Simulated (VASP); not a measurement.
# ZnS (P6_3mc) in VASP: further runs, part 2 of 2

VASP 6.6.1. Earlier steps stand in the parts before.

## (3) Single point, r2SCAN

File POSCAR:

```
ZnS
1.0
    3.7601866667      0.0000000000      0.0000000000
   -1.8800933333      3.2564173600      0.0000000000
    0.0000000000      0.0000000000      6.4036249087
Zn S
2 2
Direct
    0.3333333333      0.6666666667      0.0000000000
    0.6666666667      0.3333333333      0.5000000000
    0.3333333333      0.6666666667      0.3850000000
    0.6666666667      0.3333333333      0.8850000000
```

File INCAR.step1:

```
PREC = Accurate
ENCUT = 550
ISMEAR = 0
SIGMA = 0.02
LREAL = F
LASPH = T
NELM = 120
NBANDS = 26
GGA = PE
ALGO = Normal
EDIFF = 1E-5
LWAVE = T
LCHARG = F
GGA_COMPAT = F
```

File INCAR.step2:

```
PREC = Accurate
ENCUT = 550
EDIFF = 1E-6
ISMEAR = 0
SIGMA = 0.02
LREAL = F
LASPH = T
NELM = 120
ALGO = Normal
ISIF = 2
LWAVE = F
LCHARG = T
METAGGA = R2SCAN
LMIXTAU = T
LELF = T
LVHAR = T
NBANDS = 26
ISTART = 1
GGA_COMPAT = F
```

File KPOINTS:

```
Automatic mesh
0
Gamma
  6 6 4
```

Potentials or basis: VASP PAW PBE potentials, release 64 (Zn, S).

Run with:

```
cat potpaw_PBE.64/Zn/POTCAR potpaw_PBE.64/S/POTCAR > POTCAR
cp INCAR.step1 INCAR
mpirun -np 1 vasp_std > vasp.out
cp INCAR.step2 INCAR
mpirun -np 1 vasp_std > vasp.out
```

OUTCAR:

```text
PREC = Accurate
   ENCUT = 550
   EDIFF = 1E-6
   ISMEAR = 0
   LREAL = F
   LASPH = T
   NELM = 120
   ISIF = 2
   METAGGA = R2SCAN
   ISTART = 1

 ion  position               nearest neighbor table
   1  0.333  0.667  0.000-   4 2.29   4 2.29   4 2.29   3 2.47
   2  0.667  0.333  0.500-   3 2.29   3 2.29   3 2.29   4 2.47
   3  0.333  0.667  0.385-   2 2.29   2 2.29   2 2.29   1 2.47
   4  0.667  0.333  0.885-   1 2.29   1 2.29   1 2.29   2 2.47

  LATTYP: Found a hexagonal cell.
 ALAT       =     3.7601866667
 C/A-ratio  =     1.7030071846

  Lattice vectors:

 A1 = (   3.7601866667,   0.0000000000,   0.0000000000)
 A2 = (  -1.8800933333,   3.2564173600,   0.0000000000)
 A3 = (   0.0000000000,   0.0000000000,   6.4036249087)

Analysis of symmetry for initial positions (statically):
=====================================================================
 Subroutine PRICEL returns:
 Original cell was already a primitive cell.

 Routine SETGRP: Setting up the symmetry group for a
 hexagonal supercell.
[... 166 lines left out ...]
  free energy    TOTEN  =       -37.63961711 eV

  energy without entropy =      -37.63961711  energy(sigma->0) =      -37.63961711

 E-fermi :   2.0310     XC(G=0): -10.3047

 val. band max:        1.9321185605   @ k =   0.0000   0.0000   0.0000
 cond. band min:       4.6689091935   @ k =   0.0000   0.0000   0.0000
 fundamental gap:      2.7367906331
 Fermi energy:         2.0310069867

 k-point     1 :       0.0000    0.0000    0.0000
  band No.  band energies     occupation
      1     -11.8586      2.00000
      2     -11.0164      2.00000
      3      -4.6793      2.00000
      4      -4.6793      2.00000
      5      -4.6177      2.00000
      6      -4.6177      2.00000
[... 598 lines left out ...]
     25      12.2471      0.00000
     26      12.2471      0.00000

------------------------ aborting loop because EDIFF is reached ----------------------------------------

  FORCE on cell =-STRESS in cart. coord.  units (eV):
  Direction    XX          YY          ZZ          XY          YZ          ZX
  --------------------------------------------------------------------------------------
  -------------------------------------------------------------------------------------
  Total        1.5027984      1.5027985     -1.9260632      0.0000000      0.0000000      0.0000000
  in kB       30.7068981     30.7069016    -39.3555293      0.0000000      0.0000000      0.0000000
  external PRESSURE =       7.3527568 kB  Pullay stress =       0.0000000 kB

 VOLUME and BASIS-vectors are now :
 -----------------------------------------------------------------------------
  energy-cutoff  :      550.00
  volume of cell :       78.41
      direct lattice vectors                 reciprocal lattice vectors
     3.760186667  0.000000000  0.000000000     0.265944244  0.153542972  0.000000000
    -1.880093333  3.256417360  0.000000000     0.000000000  0.307085944  0.000000000
     0.000000000  0.000000000  6.403624909     0.000000000  0.000000000  0.156161551

 POSITION                                       TOTAL-FORCE (eV/Angst)
 -----------------------------------------------------------------------------------
     -0.00000      2.17094      0.00000        -0.000000      0.000000      0.484611
      1.88009      1.08547      3.20181         0.000000      0.000000      0.484611
     -0.00000      2.17094      2.46540         0.000000      0.000000     -0.484611
      1.88009      1.08547      5.66721        -0.000000     -0.000000     -0.484611
 -----------------------------------------------------------------------------------
    total drift:                               -0.000000     -0.000000      0.038387

  FREE ENERGIE OF THE ION-ELECTRON SYSTEM (eV)
  ---------------------------------------------------
  free  energy   TOTEN  =       -37.6396171065 eV

  energy  without entropy=      -37.6396171065  energy(sigma->0) =      -37.63961711
```

OUTCAR.step1:

```text
PREC = Accurate
   ENCUT = 550
   ISMEAR = 0
   LREAL = F
[... 835 lines left out ...]
     -0.00000      2.17094      0.00000        -0.000000      0.000000      0.498337
      1.88009      1.08547      3.20181         0.000000     -0.000000      0.498337
     -0.00000      2.17094      2.46540         0.000000      0.000000     -0.498337
      1.88009      1.08547      5.66721        -0.000000      0.000000     -0.498337
 -----------------------------------------------------------------------------------
    total drift:                               -0.000000     -0.000001      0.000475

  FREE ENERGIE OF THE ION-ELECTRON SYSTEM (eV)
  ---------------------------------------------------
  free  energy   TOTEN  =       -13.5900207691 eV

  energy  without entropy=      -13.5900207691  energy(sigma->0) =      -13.59002077
```

OSZICAR.step1:

```text
N       E                     dE             d eps       ncg     rms          rms(c)
DAV:   1     0.250678486490E+03    0.25068E+03   -0.17600E+04  1092   0.173E+03
DAV:   2     0.103924618659E+02   -0.24029E+03   -0.22972E+03  1132   0.360E+02
DAV:   3    -0.138635411362E+02   -0.24256E+02   -0.24000E+02  1306   0.112E+02
DAV:   4    -0.144544263082E+02   -0.59089E+00   -0.58950E+00  1242   0.177E+01
DAV:   5    -0.144636387153E+02   -0.92124E-02   -0.92093E-02  1330   0.219E+00    0.101E+01
DAV:   6    -0.136004491040E+02    0.86319E+00   -0.16608E+00  1656   0.375E+01    0.772E+00
DAV:   7    -0.135966285430E+02    0.38206E-02   -0.12900E+00  1150   0.666E+00    0.345E+00
DAV:   8    -0.135892560008E+02    0.73725E-02   -0.37453E-02  1362   0.180E+00    0.984E-01
DAV:   9    -0.135896705213E+02   -0.41452E-03   -0.10072E-02  1462   0.132E+00    0.235E-01
DAV:  10    -0.135898088438E+02   -0.13832E-03   -0.61554E-04  1262   0.355E-01    0.953E-02
DAV:  11    -0.135900208868E+02   -0.21204E-03   -0.32998E-04  1148   0.133E-01    0.520E-02
DAV:  12    -0.135900207691E+02    0.11773E-06   -0.18211E-05  1044   0.525E-02
   1 F= -.13590021E+02 E0= -.13590021E+02  d E =-.431017E-12
```

Wall time 2.7 min (1 thread of Intel Xeon 8481C, shared host); peak memory 0.22 GiB.

Results:

- Free energy: -37.6396 eV
- Pressure: 0.7 GPa
- Largest force: 0.485 eV/Å
- Band gap on the k mesh: 2.74 eV

Forces on the atoms (eV/Å):
```
Zn   0.000  0.000  0.485
Zn   0.000  0.000  0.485
S    0.000  0.000 -0.485
S    0.000  0.000 -0.485
```

Caveat: the stress differs along the axes, from -4 to 3 GPa; the PAW data sets were made with another functional, which shifts forces and pressure a little.

## (4) How close it comes

Step 2. Against the measured gap of ZnS, 3.911 eV (direct; 4 K; a printed reference work, monograph), the calculated 2.76 eV is off by -1.15 eV. The value is that of r2SCAN, without temperature or zero-point motion.

Step 3. Against the measured gap of ZnS, 3.911 eV (direct; 4 K; a printed reference work, monograph), the calculated 2.74 eV is off by -1.17 eV. The value is that of r2SCAN, without temperature or zero-point motion.
